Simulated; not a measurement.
Method: DFT PBE, scalar-relativistic, plane waves, PAW. Settings: cutoff 420 eV, Γ-centred meshes spaced at most about 0.3 Å⁻¹, and about 0.25 Å⁻¹ or finer for metals (2π included), Gaussian smearing. No spin polarisation.

Each guess is relaxed in cell and atoms at zero pressure, on a coarse mesh first where it starts far from rest and then on a converged one. The steps can't lower the symmetry of the start, but it can rise. Energies are static (0 K, no zero-point motion).

Two unrelaxed guesses for W2Cl:

A.

```
W Cl
1.0
     3.87862    0.00000    0.00000
    -1.93931    3.35898    0.00000
     0.00000    0.00000    4.51519
W Cl
2 1
Direct
  0.33333 0.66667 0.50000
  0.66667 0.33333 0.50000
  0.00000 0.00000 0.00000
```

B.

```
W Cl
1.0
     0.00000    2.94938    2.94938
     2.94938    0.00000    2.94938
     2.94938    2.94938    0.00000
W Cl
2 1
Direct
  0.25000 0.25000 0.25000
  0.75000 0.75000 0.75000
  0.00000 0.00000 0.00000
```

Question: Where do they end, and which end is lower?

Answer: A ends lower, by 0.54 eV/atom. A: P6/mmm at 19.6 Å³/atom → P6/mmm at 17.5 Å³/atom; B: Fm-3m at 17.1 Å³/atom → Fm-3m (anti-fluorite type) at 16.3 Å³/atom. Counting Cl atoms around W (those within 1.25 times the shortest such distance or 1.15 times the sum of covalent radii), the end of A has W 6 and the end of B has W 4. End of A. Conventional cell: a = 4.651 Å, c = 2.795 Å. W has 5 W at 2.69–2.80 Å and 6 Cl at 3.03 Å; Cl is surrounded by 2 Cl at 2.80 Å and 12 W at 3.03 Å. End of B. Conventional cell: a = 5.802 Å. W has 4 Cl at 2.51 Å and 6 W at 2.90 Å; Cl is surrounded by 8 W at 2.51 Å.

Ends held by symmetry can be saddle points. Neither end is the lowest form computed: that has space group R-3m (No. 166) and lies 0.99 eV/atom below the better end. Even the lowest of the cells shown lies +1.38 eV/atom against the elements. These runs have no spin–orbit coupling, which can matter for W. In P6/mmm, Fm-3m an odd number of electrons in the primitive cell allows no gap without spin; a larger cell or a magnetic state could open one. A magnetic state wasn't ruled out in cells without spin, among them P6/mmm, Fm-3m. Some structure types and database cells were kept out of the candidates from the start, so a known form may be missing.
